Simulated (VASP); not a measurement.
# FePt: energy at fixed spin moment

FePt, P4/mmm (no. 123), 2 atoms in the cell. PBEsol, fixed spin moment; PAW potentials Pt, Fe (PBE set).

Volume against the source cell: 1.

## Input

INCAR.step1:
```
SYSTEM = FePt
  PREC = Accurate
  ENCUT = 600
  EDIFF = 1E-7
  NELM = 200
  ALGO = Normal
  ISMEAR = -5
  SIGMA = 0.05
  LREAL = .False.
  LASPH = .True.
  LMAXMIX = 4
  LORBIT = 11
  LWAVE = .False.
  LCHARG = .False.
  GGA = PS
  ISPIN = 2
  ISIF = 2
  NUPDOWN = 0.0
  MAGMOM = 0 0
```

INCAR.step2, as INCAR.step1 but for:
```
- NUPDOWN = 0.0
- MAGMOM = 0 0
+ NUPDOWN = 0.81
+ MAGMOM = 0.404 0.404
```

INCAR.step3 to INCAR.step6 change the same tags again: MAGMOM = 0.808 0.808, 1.212 1.212, 1.616 1.616, 2.02 2.02; NUPDOWN = 1.62, 2.42, 3.23, 4.04.

INCAR.step7, as INCAR.step6 but for:
```
- NUPDOWN = 4.04
```

KPOINTS:
```
Automatic mesh
0
Gamma
  20 20 15
  0 0 0
```

POSCAR:
```
FePt
1.0
    2.7235000000      0.0000000000      0.0000000000
    0.0000000000      2.7235000000      0.0000000000
    0.0000000000      0.0000000000      3.7200000000
Pt Fe
1 1
Direct
    0.5000000000      0.5000000000      0.5000000000
    0.0000000000      0.0000000000      0.0000000000
```

Commands (each step's output is kept before the next begins):
```
cat potpaw_PBE.64/Pt/POTCAR potpaw_PBE.64/Fe/POTCAR > POTCAR
cp INCAR.step1 INCAR
mpirun -np 4 vasp_std > vasp.out
rm WAVECAR CHG
cp INCAR.step2 INCAR
mpirun -np 4 vasp_std > vasp.out
rm WAVECAR CHG
cp INCAR.step3 INCAR
mpirun -np 4 vasp_std > vasp.out
rm WAVECAR CHG
cp INCAR.step4 INCAR
mpirun -np 4 vasp_std > vasp.out
rm WAVECAR CHG
cp INCAR.step5 INCAR
mpirun -np 4 vasp_std > vasp.out
rm WAVECAR CHG
cp INCAR.step6 INCAR
mpirun -np 4 vasp_std > vasp.out
rm WAVECAR CHG
cp INCAR.step7 INCAR
mpirun -np 4 vasp_std > vasp.out
```

## Result

- Moment at the minimum, by a parabola in the squared moment through the lowest point and its neighbours (muB per cell): 3.28
- Energy there by the same parabola, against the smallest moment (meV/atom): -353.6
- Moment left free (muB per cell): 3.27
- Energy at the first moment above zero (meV/atom): -29.6

Energy at fixed total moment:

| Moment (muB per cell) | Energy (meV/atom) | Pressure (GPa) |
|---|---|---|
| 0.00 | 0.0 | -22.9 |
| 0.81 | -29.6 | -21.2 |
| 1.62 | -115.4 | -17.2 |
| 2.42 | -251.0 | -12.4 |
| 3.23 | -353.2 | -6.6 |
| 4.04 | -219.9 | 0.9 |

Limits: Only the total moment is fixed, so points can lie on different arrangements of the site moments.

VASP 6.6.1 took 570 s on 4 cores (AMD EPYC 9R45 (Zen 5)), a shared host.
